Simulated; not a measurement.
The cell is TiSi2As4 as a MoSi2N4-type monolayer; cell and atoms were relaxed with r2SCAN. In-plane lattice: a = 3.688 Å, b = 3.688 Å, γ = 120.0°; thickness between the outer nuclei 9.63 Å. Ti is surrounded by 6 As at 2.57 Å; As is surrounded by 1 Si at 2.31 Å and 3 Ti at 2.57 Å; Si is surrounded by 4 As at 2.31–2.38 Å; As is surrounded by 3 Si at 2.38 Å.

```
Ti As Si
1.0
     3.68784    0.00000    0.00000
    -1.84392    3.19377    0.00000
     0.00000    0.00000   42.67671
Ti As Si
1 4 2
Direct
  0.00000 0.00000 0.30462
  0.33333 0.66667 0.33853
  0.66667 0.33333 0.27071
  0.66667 0.33333 0.41746
  0.33333 0.66667 0.19177
  0.33333 0.66667 0.39273
  0.66667 0.33333 0.21650
```
The sheet repeats along a and b alone.

The questions ask for values computed with an electronic-structure code on this geometry. Simulation only: non-magnetic, and no claim that this is the phase found in nature.

**Question.** Is there a gap with PBE, and of what kind?

**Answer.** With PBE the bands overlap by 0.82 eV (counted from 1, band 40 peaks at Γ and band 41 bottoms out at M): no gap.

**Question.** What does PBE+SOC give for the gap (12×12×1 mesh)?

**Answer.** PBE+SOC gives no gap: the lowest nominally empty band dips 0.82 eV below the top of the last filled one (its bottom at M, the top at Γ), so the cell is a metal or semimetal at this level.

**Question.** How does the gap change from PBE to r2SCAN (12×12×1)?

**Answer.** r2SCAN gives no gap: the lowest nominally empty band dips 0.77 eV below the top of the last filled one (its bottom at M, the top at Γ), so the cell is a metal or semimetal at this level.

Only the levels marked +SOC include spin-orbit coupling.

For some runs the program warns that the potential is rough where the density is thin, which bears on empty states near the vacuum.

Cost: 5 timed runs behind this (inputs of 7 atoms) took 11 to 89 s of wall time each (median 40 s), on 4 threads of Arm Neoverse V2. For example: PBE band structure, 11 s; r2SCAN single point, 18 s; PBE relaxation, 40 s; r2SCAN relaxation, 62 s. Launch command: `dft run input.yaml --threads 4 --pin off --max-ram 5529MiB --backend cpu --events-out ev --progress --plain --runs-dir out`. Each time covers all that its run computed. The hosts were shared with other jobs. The program was a development build.
